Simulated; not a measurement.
## HfS₂: start and end of a relaxation

The cell of HfS₂ is invented: random sheet by layer group and Wyckoff sites. The dimensions are guesses.

This is a two-dimensional sheet: the third axis spans vacuum and isn't periodic. Symmetry isn't written into the files.

start.cif

```cif
data_structure
_symmetry_space_group_name_H-M 'P 1'
_symmetry_Int_Tables_number 1
_cell_length_a 5.4002
_cell_length_b 5.4002
_cell_length_c 14.0000
_cell_angle_alpha 90.000
_cell_angle_beta 90.000
_cell_angle_gamma 120.000
_cell_volume 353.57
loop_
_atom_site_label
_atom_site_type_symbol
_atom_site_fract_x
_atom_site_fract_y
_atom_site_fract_z
_atom_site_occupancy
Hf1 Hf 0.00000 0.00000 0.50000 1
S1 S 0.33333 0.66667 0.50000 1
S2 S 0.66667 0.33333 0.50000 1
```

Level of theory: DFT PBE, scalar-relativistic, plane waves, PAW. Cutoff 420 eV, Gaussian smearing, Γ-centred meshes. In-plane cell and atoms relax first on a coarse mesh and then on a finer one. In metals the finer mesh still leaves noise of several meV/atom or more. The steps can't lower the symmetry of their start. No spin polarisation.

end.cif

```cif
data_structure
_symmetry_space_group_name_H-M 'P 1'
_symmetry_Int_Tables_number 1
_cell_length_a 4.5901
_cell_length_b 4.5901
_cell_length_c 23.8000
_cell_angle_alpha 90.000
_cell_angle_beta 90.000
_cell_angle_gamma 120.000
_cell_volume 434.25
loop_
_atom_site_label
_atom_site_type_symbol
_atom_site_fract_x
_atom_site_fract_y
_atom_site_fract_z
_atom_site_occupancy
Hf1 Hf 0.00000 0.00000 0.29412 1
S1 S 0.33333 0.66667 0.29412 1
S2 S 0.66667 0.33333 0.29412 1
```

The symmetry stays p6/mmm (No. 80). The area per atom shrinks by 27.8 %, from 8.4 to 6.1 Å². The shortest distance goes from 3.12 Å (Hf–S and S–S) to 2.65 Å (Hf–S and S–S). The energy falls by about 0.99 eV/atom (the start's value is from the coarse mesh). The program sets the height of the box itself, so the height of the cell differs between start and end.

```json
{
 "Layer group": "p6/mmm (No. 80)",
 "In-plane cell": "a = 4.590 Å, b = 4.590 Å, γ = 120.0°",
 "Area per atom": "6.08 Å²",
 "Thickness between the outermost nuclei": "0.00 Å",
 "Formation energy": "−0.22 eV/atom",
 "Gap on the 12×12×1 mesh of the 3-atom cell": "0 eV (a metal)"
}
```

Formation energies are uncorrected and refer to the elements' standard structures at the same level. A negative formation energy is needed for stability but isn't enough: competing phases decide.

The last run used Gaussian smearing of 0.10 eV. These runs have no spin–orbit coupling, which can matter for Hf. The reference form of S is held partly by dispersion forces, which this level lacks. Symmetry constrained the relaxation, so the result can be a saddle point. In all, the 3 runs took 83 s on 1 thread of Arm Neoverse V2, on a shared host.
